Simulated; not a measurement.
Here is an unrelaxed guess for SrTlF3.

Space group P-6m2 (No. 187). a = 4.053 Å, b = 4.053 Å, c = 8.273 Å, α = 90.00°, β = 90.00°, γ = 120.00°
```tsv
atom	site	symmetry	x	y	z
Sr	1a	-6m2	0.0000	0.0000	0.0000
Tl	1f	-6m2	0.6667	0.3333	0.5000
F	2g	3m.	0.0000	0.0000	0.3423
F	1e	-6m2	0.6667	0.3333	0.0000
```

Computed with DFT PBE, scalar-relativistic, plane waves, PAW. Settings: cutoff 420 eV, Γ-centred mesh 6×6×2 on the computed 5-atom cell, Gaussian smearing of 0.10 eV; no spin polarisation.

The zero of energy is the elements' standard structures at the same level (F₂ as a molecule); no fitted shifts are applied.

**Question.** What does a single point on this coarse mesh give?

**Answer.** The pressure is 0.4 GPa (the mean over three directions, positive in compression), the largest force is 2.22 eV/Å, and the energy is −2.61 eV/atom against the elements. The shortest distance is 2.34 Å.

**Question.** How much does it gain on relaxing, and where does it end?

**Answer.** Relaxing gains about 0.26 eV/atom in 9 ionic steps and ends at −2.868 eV/atom on the finer mesh. The symmetry stays P-6m2 (No. 187). The volume per atom grows by 0.7 %, from 23.5 to 23.7 Å³. The shortest distance goes from 2.34 Å (Sr–F) to 2.32 Å (Sr–F). Conventional cell: a = 4.195 Å, c = 7.775 Å. Around Sr lie 5 F at 2.32–2.42 Å; Tl is surrounded by 6 F at 2.89 Å (long against covalent radii, as for large ions); around F on a site of symmetry 3m lie 1 Sr at 2.32 Å and 3 Tl at 2.89 Å; 1 more site not described.

The last run used a 6×6×4 mesh (in the run's order of axes) for its 5-atom cell and Gaussian smearing of 0.02 eV. These runs have no spin–orbit coupling, which can matter for Tl. The relaxation can't lower the symmetry of the start. Symmetry constrained the relaxation, so the result can be a saddle point. Another cell of SrTlF3 relaxed alike, in Pc, lies 121 meV/atom lower, so this cell isn't the stable form at this level.

Wall times, where recorded: PBE single point (5 atoms), 2.4 s; PBE cell relaxation (3 runs, 5 to 10 atoms), 12 s to 1.7 min each. They ran on one thread of Intel Xeon 6975P-C (Granite Rapids). Launch command: `dft run input.yaml --threads 1 --pin off --max-ram 2560MiB --backend cpu --events-out ev --progress --plain --runs-dir out`. This isn't a like-for-like benchmark. The hosts were shared, so the times are rough. The program was a development build.
